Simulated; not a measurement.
# LaBi: pressure and energy above zero pressure cell against volume per atom

Results calculated with an electronic-structure code, not measured. Plane-wave density functional theory, PAW datasets, Gaussian smearing 0.05 eV: one cell with all forces under 0.002 eV/angstrom; stress (xx yy zz yz xz xy) and pressure positive in compression; spin moments; energy counted from the lowest of this functional's runs near zero pressure.

Cell of the first row (space group Fm-3m, No. 225):
```
LaBi
1.0
      0.0000     3.2308     3.2308
      3.2308     0.0000     3.2308
      3.2308     3.2308     0.0000
La Bi
1 1
Direct
  0.50000 0.50000 0.50000
  0.00000 0.00000 0.00000
```

Settings of every row: functional revPBE; exact exchange fraction 0; fraction rule fixed; exchange screening 0 Å⁻¹; dispersion D3(BJ); spin treatment none; moment partition spheres; spin axis none; wave cutoff 420 eV; k mesh 8x8x8; SCF start atoms; lower state search light; symmetry use detected.

Atom first moment, atom hubbard u: 0 on all atoms.

Limits: no spin-orbit coupling, which matters for these elements.

```csv
row,volume per atom (Å³),pressure (GPa),energy above zero pressure cell (meV per atom),dispersion energy (meV per atom)
1,33.723,2.33,9.81,-813.6
2,34.425,1.1,2.33,-796.4
3,35.128,0,0,-779.9
4,35.227,-0.15,0.05,-777.6
5,35.368,?,?,?
6,35.83,-0.98,2.21,-764.1
7,36.533,-1.86,8.45,-748.8
```

Question: what pressure and energy above zero pressure cell should row 5 give?

Worked fit of pressure. Take u = (V_r/V)^(2/3) − 1 with V_r = 35.177 Å³ an atom, which is twice the finite (Eulerian) strain; such expansions in the strain, on which the Birch-Murnaghan equation of state is built, carry the rest volume and the bulk modulus. The shown rows have u = 0.02854, 0.01451, 0.00093, -0.00095, -0.01219, -0.0249. Least squares give pressure = −0.073 + 77.52 × u + 234 × u² GPa; a straight line predicts inner rows, each left out in turn, worse (root mean square 0.065 against 0.0036 GPa). All shown rows lie on it to the printed digit. The pressure vanishes at u = 0.0009, or V = 35.13 Å³ an atom, and there the bulk modulus at fixed shape and fractions is B = −V dP/dV = (2/3)(1 + u) dP/du = 52 GPa. The withheld row has u = -0.0036, so the fit gives −0.073 + 77.52 × (-0.0036) + 234 × (-0.0036)² = -0.35 GPa.

The calculation gave -0.35 GPa. The fit meets it to the printed digit.

Worked fit of energy above zero pressure cell. Take u = (V_r/V)^(2/3) − 1 with V_r = 35.177 Å³ an atom, which is twice the finite (Eulerian) strain; such expansions in the strain, on which the Birch-Murnaghan equation of state is built, carry the rest volume and the bulk modulus. The shown rows have u = 0.02854, 0.01451, 0.00093, -0.00095, -0.01219, -0.0249. Least squares give energy above zero pressure cell = 0.011 − 26.48 × u + 12737 × u² + 7696 × u³ meV per atom; a parabola predicts inner rows, each left out in turn, worse (root mean square 0.045 against 0.0067 meV per atom). All shown rows lie on it to the printed digit. Its lowest point lies at u = 0.0010, or V = 35.12 Å³ an atom, and the curvature there gives the bulk modulus at fixed shape and fractions, B = (4/9)(1 + u)² E″(u)/V = 51.9 GPa. The withheld row has u = -0.0036, so the fit gives 0.011 − 26.48 × (-0.0036) + 12737 × (-0.0036)² + 7696 × (-0.0036)³ = 0.27 meV per atom.

The calculation gave 0.27 meV per atom. The fit meets it to the printed digit.

The other values of row 5: dispersion energy -774.4 meV per atom.

Run times: 7 timed runs behind this (inputs of 2 atoms) needed 0.71 to 0.84 s of wall time each (median 0.75 s), on 4 threads of Arm Neoverse V2. Launch command: `dft run input.yaml --threads 4 --pin off --max-ram 6144MiB --backend cpu --events-out ev --progress --plain --runs-dir out`. The hosts were shared, and the program was a development build.
